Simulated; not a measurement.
Level of theory: DFT PBE, scalar-relativistic, plane waves, PAW. All cells share a 420 eV cutoff and Γ-centred k meshes spaced about 0.3 Å⁻¹ or finer (0.25 for metals, 2π included). No spin polarisation in the final relaxations.

These are static total energies at zero pressure. All come from trial cells, and lower structures may exist.

Question: Which of these relaxed structures of Hf4N is the lowest in energy?
A.

```xyz
5
Lattice="3.2150 0.0000 0.0000 -1.6075 2.7843 0.0000 0.0000 0.0000 10.2897" Properties=species:S:1:pos:R:3 pbc="T T T"
Hf    1.6075    0.9281    8.9910
Hf    0.0000    1.8562    1.2988
Hf    1.6075    0.9281    3.8794
Hf    0.0000    1.8562    6.4103
N     0.0000    0.0000    0.0000
```

B.

```xyz
10
Lattice="3.2081 -5.6402 0.0000 3.2081 5.6402 0.0000 0.0000 0.0000 5.1590" Properties=species:S:1:pos:R:3 pbc="T T T"
Hf    3.2081   -3.7660    3.9257
Hf    3.2081    3.7660    1.2334
Hf    3.2081    1.8742    3.8129
Hf    3.2081   -1.8742    1.3462
Hf    4.8121    0.8626    1.2898
Hf    1.6040    0.8626    1.2898
Hf    4.8121   -0.8626    3.8693
Hf    1.6040   -0.8626    3.8693
N     0.0000    0.0000    0.0000
N     3.2081    0.0000    2.5795
```

C.

```xyz
5
Lattice="-2.2472 2.2472 4.5968 2.2472 -2.2472 4.5968 2.2472 2.2472 -4.5968" Properties=species:S:1:pos:R:3 pbc="T T T"
Hf    0.0000    2.2472    0.0000
Hf    2.2472    0.0000    0.0000
Hf    0.0000    0.0000    2.2183
Hf    0.0000    0.0000    6.9753
N     0.0000    0.0000    0.0000
```

Answer: B. It has space group Cmce (No. 64); the next, C, with space group I4/mmm (No. 139), lies 37 meV/atom higher. Counting Hf atoms around N (those within 1.25 times the shortest such distance or 1.15 times the sum of covalent radii, 1.27 where that leaves under three), the lowest and the next both have N 6.

These runs have no spin–orbit coupling, which can matter for Hf. A magnetic state wasn't ruled out in cells without spin, among them I4/mmm, P-3m1. With atoms moved at random, Cmce and I4/mmm came back. Without a clear test, and held by symmetry: P-3m1.

Some candidate types were left out of the draw beforehand, so a known form may be missing.

Run times: 6 of the runs behind this (PBE cell relaxation; inputs of 5 to 10 atoms) took 7.5 s to 2.1 min of wall time each (median 27 s), on one thread of AMD EPYC 9R45 (Zen 5). Launch command: `dft run input.yaml --threads 1 --pin off --max-ram 2560MiB --backend cpu --events-out ev --progress --plain --runs-dir out`. The hosts were shared, so the times are rough. The program was a development build.
